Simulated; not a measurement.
CuI built on the rocksalt prototype, relaxed with r2SCAN, was run in a PAW code under altered settings. All numbers are computed, without spin polarisation but where a row says otherwise.

```
Cu I
1.0
     0.00000    2.85611    2.85611
     2.85611    0.00000    2.85611
     2.85611    2.85611    0.00000
Cu I
1 1
Direct
  0.00000 0.00000 0.00000
  0.50000 0.50000 0.50000
```

The base run's other keys:
```yaml
kpoints:
  mp_grid: { grid: [4, 4, 4] }
hamiltonian:
  xc: hse06
scf:
  occupations: { method: fermi_dirac, width: 0.02 }
  n_extra_bands: 4
```

It takes 26 iterations with 941 plane waves at 420 eV and 8 k points, and leaves a mean stress of +1.87 GPa. The gap over this mesh is 0.941 eV.

Outcomes, with energy and stress as changes against the base:
```
                                     setting        outcome  ΔF (meV/atom)  Δ mean stress (GPa)  gap on the mesh (eV)  iterations
                   scf.exx.ecutfock_ratio: 2      converged           +0.6                  0.0                 0.941          24
    PBE hybrid, exx coeff 0.4, omega 0.5 1/Å      converged              –                 +0.7                 1.038          25
       PBE hybrid, exx coeff 1.5, unscreened        refused              –                    –                     –           –
PBE hybrid, exx coeff 0.15, omega 0.2078 1/Å      converged              –                 -0.2                 0.340          20
                      scf.mixing.beta: 0.005      converged            0.0                  0.0                 0.941          28
                          scf.mixing.ndim: 1  not converged              –                    –                     –          76
```
A dash marks a value that wasn't obtained or can't be compared. Stress is positive in compression.

- PBE hybrid, exx coeff 0.4, omega 0.5 1/Å. That is 40 % exact exchange, screened with ω = 0.5 1/Å, against HSE06's 25 % screened at 0.208 1/Å. The mean stress moves by +0.7 GPa and the gap on the mesh by +0.097 eV (to 1.038). Totals of different functionals aren't comparable.
- PBE hybrid, exx coeff 1.5, unscreened. It is rejected at once. Error: invalid value for `hamiltonian.xc.exx.coeff`: must be finite and in (0, 1]; got 1.5
- PBE hybrid, exx coeff 0.15, omega 0.2078 1/Å. That is 15 % exact exchange, screened with ω = 0.2078 1/Å, against HSE06's 25 % screened at 0.208 1/Å. The mean stress moves by -0.2 GPa and the gap on the mesh by -0.601 eV (to 0.340). Totals of different functionals aren't comparable.
- scf.mixing.ndim: 1. No converged result was reached. It stopped after 76 iterations; the base needs 26. Nothing that it printed is a property of the solid. Error: did not converge after 76 iterations: dr2 = 8.85e2 (threshold 1.00e-7), under the density mixer `msr1`, which `scf.mixing.algorithm: auto` chose by the deck's other keys (type `scf.mixing.algorithm: msr1` to keep it); this SCF is the semilocal warm-up of a hybrid solve, ahead of its exchange loop […]

Within 1 meV an atom, 0.1 GPa and 0.005 eV of the base stay: scf.exx.ecutfock_ratio: 2; scf.mixing.beta: 0.005.

Spin-orbit coupling is left out, which matters wherever the heavy atoms make up the band edges.

The program warns that its thresholds are loose for a hybrid's stress.

The meshes of the hybrids are coarse, so their gaps aren't converged to the digits shown.

Timing: 6 of the runs behind this (inputs of 2 atoms; 1 unconverged or failed) lasted 3.5 to 6.2 s of wall time each (median 5.7 s), on 4 threads (processor not recorded). For example: HSE06 single point, 6.1 s. Launch command: `dft run input.yaml --threads 4 --pin off --max-ram 3686MiB --backend cpu --events-out ev --progress --plain --runs-dir out`. The program was a development build.
